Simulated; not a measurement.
All numbers below come from DFT PBE, scalar-relativistic, plane waves, PAW. The screen uses 420 eV, coarse Γ-centred meshes (up to 0.6 Å⁻¹ on the start cell), Gaussian smearing of 0.2 eV, tolerances of 0.08 eV/Å and 0.8 GPa and 16 steps at most, with the symmetry of each start kept. Magnetic atoms start with parallel moments. Energies are free energies per atom, good to about 0.1 eV/atom between metallic cells, end volumes are rough, and groups of ends are read at 0.1 Å.

Two trial cells of MnNbB3, not yet relaxed:

Cell 1.

```xyz
5
Lattice="3.8768 0.0000 0.0000 0.0000 3.8768 0.0000 0.0000 0.0000 4.1238" Properties=species:S:1:pos:R:3 pbc="T T T"
Mn    1.9384    1.9384    2.0619
Nb    1.9384    1.9384    0.0000
B     0.0000    0.0000    3.4192
B     0.0000    0.0000    0.7047
B     0.0000    0.0000    2.0619
```

Cell 2.

```xyz
5
Lattice="2.2769 1.3146 3.3106 -2.2769 1.3146 3.3106 0.0000 -2.6292 3.3106" Properties=species:S:1:pos:R:3 pbc="T T T"
Mn    0.0000    0.0000    4.9659
Nb    0.0000    0.0000    0.0000
B     0.0000   -1.3146    1.6553
B     1.1385    0.6573    1.6553
B    -1.1385    0.6573    1.6553
```

**Question.** Which is lower as given, and which after relaxing?

**Answer.** As given, cell 2 is lower by 0.71 eV/atom. Relaxed, cell 2 is lower by 0.18 eV/atom, so the order holds. Cell 1 goes from P4/mmm at 12.4 Å³/atom to P4/mmm at 10.3 Å³/atom and gains 1.22 eV/atom. Cell 2 goes from R-3m at 11.9 Å³/atom to R-3m at 10.9 Å³/atom and gains 0.68 eV/atom. The closest pair in cell 1 goes from B–B at 1.36 Å to B–B at 1.71 Å. The closest pair in cell 2 goes from Nb–B at 2.11 Å to Mn–B and B–B at 1.95 Å. At the end: counting B atoms around Mn and Nb (those within 1.25 times the shortest such distance or 1.15 times the sum of covalent radii), cell 1 has Mn 4, Nb 8 and cell 2 has Mn 6, Nb 6. Cell 1 holds B–B chains (shortest 1.71 Å); cell 2 holds B–B nets (shortest 1.95 Å). The lowest end among all the guesses of this search lies 0.22 eV/atom under the better of the two.

Other magnetic orders may lie lower.

Cost: of two of the runs behind this (PBE cell relaxation; inputs of 5 atoms), the shorter took 46 s of wall time and the longer 67 s, on one thread of Intel Xeon at 2.7 GHz. Launch command: `dft run input.yaml --threads 1 --pin off --max-ram 2560MiB --backend cpu --events-out ev --progress --plain --runs-dir out`. The hosts were shared, so the times are rough. The program was a development build.
